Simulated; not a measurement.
**HfCo in the CsCl-type structure**

Computed with an electronic-structure code (plane waves, PAW, 420 eV cutoff): PBE with spin–orbit coupling, two-component spinors, Γ-centred 10×10×10 mesh, 0.05 eV Gaussian smearing. The datasets are the program's generated set soft_2.

```
Hf Co
1.0
     3.16506    0.00000    0.00000
     0.00000    3.16506    0.00000
     0.00000    0.00000    3.16506
Hf Co
1 1
Direct
  0.00000 0.00000 0.00000
  0.50000 0.50000 0.50000
```

The start was a prototype's sites filled with these elements; the Crystallography Open Database holds the compound in this structure.

Starting moments: Co 1.5 μB on each such atom, all parallel. Spin axis [111] (Cartesian).

The run ends ferromagnetic, with site spin moments Hf -0.06; Co 0.89 μB.

The pressure at this geometry is -0.4 GPa.

Problem. Which orbitals carry the states at the Fermi level, and how many states are there?

Solution. Within 0.1 eV of it: Co 3d 55 %, Hf 5d 41 % (shares among the projected shells). The Fermi level sits on a steep edge: the density of states is 1.1, 1.5 and 2.2 states/eV per cell at −0.1, 0 and +0.1 eV.

Density of states (tetrahedra, averaged over 0.5 eV; states/eV per cell of 2 atoms; energy in eV from the Fermi level; projections on Löwdin-orthogonalised atomic orbitals, summed over sites):

```tsv
E	total	Co 3d	Hf 5d	Hf 6s	Co 4s
-6.60	0.21	0.00	0.01	0.11	0.07
-6.10	0.27	0.01	0.02	0.13	0.09
-5.60	0.35	0.01	0.05	0.16	0.11
-5.10	0.51	0.04	0.12	0.20	0.14
-4.60	1.06	0.17	0.42	0.23	0.21
-4.10	1.16	0.33	0.50	0.14	0.17
-3.60	2.37	1.14	0.82	0.16	0.19
-3.10	2.35	1.39	0.72	0.10	0.09
-2.60	3.13	2.24	0.76	0.04	0.03
-2.10	5.99	4.74	1.01	0.05	0.07
-1.60	4.62	3.60	0.70	0.08	0.09
-1.10	1.92	1.37	0.31	0.05	0.07
-0.60	1.03	0.46	0.35	0.06	0.06
-0.10	1.37	0.64	0.56	0.05	0.03
0.40	2.75	1.28	1.25	0.04	0.07
0.90	2.25	0.83	1.16	0.02	0.05
1.40	1.89	0.39	1.27	0.03	0.08
1.90	1.57	0.23	1.20	0.05	0.03
2.40	1.25	0.12	0.99	0.05	0.03
```

Site moments are of spin, integrated over Gaussian weights of 0.5 Å, which gives about a tenth less on f atoms than spheres do.

Of two timed runs behind this (inputs of 2 atoms), the shorter needed 16 s of wall time and the longer 74 s, on 2 threads of Arm Neoverse V1. Of these: PBE single point with spin-orbit coupling, 74 s. Launch command: `dft run input.yaml --threads 2 --pin off --max-ram 2662MiB --backend cpu --events-out ev --progress --plain --runs-dir out`. The hosts were shared, so the times are rough. The program was a development build.
